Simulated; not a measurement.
CrN, 4 atoms in the cell. The structure is cubic, space group Pm-3m (No. 221). The conventional cell has a = 2.606 Å, b = 2.606 Å, c = 2.606 Å, α = 90.00°, β = 90.00°, γ = 90.00°. Cr (site symmetry m-3m) has 8 N at 2.26 Å as nearest neighbours. N (site symmetry m-3m) is surrounded by 8 Cr at 2.26 Å. The cell comes from a database or a generator and needn't be the stable form of this composition. The cell isn't the ideal one: another cell of the same crystal, with 4 atoms.

* Program: an electronic-structure code
* Task: single point
* Functional: r2SCAN
* Potentials or basis: built-in PAW
* Cutoff: 500 eV (not typed: the program's choice for these potentials)
* k mesh: 5 × 5 × 7
* Occupations: gaussian, width 0.05 eV
* Spin: collinear spin, antiferromagnetic start
* Starting moments: [3.0, -3.0, 0.0, 0.0] μB
* Hubbard terms: Cr d U = 3 eV
* Hubbard projectors: ortho-atomic (the default)
* Double counting: fll (the default)

Potentials or basis: built-in PAW.

Run with:

```bash
$ dft run input.yaml --threads 2 --pin off --max-ram 5632MiB --backend cpu --events-out ev --progress --plain --runs-dir out
```

Hardware: 2 threads of Intel(R) Xeon(R) Processor @ 2.70GHz, with other jobs on the host.

Question: Estimate the wall time of this run.

Answer: Run time: 44 s on 2 threads of Intel(R) Xeon(R) Processor @ 2.70GHz, on a shared host, peak memory 0.73 GiB. Counts: scf iterations 23, plane waves 929, k points 24, bands 27.
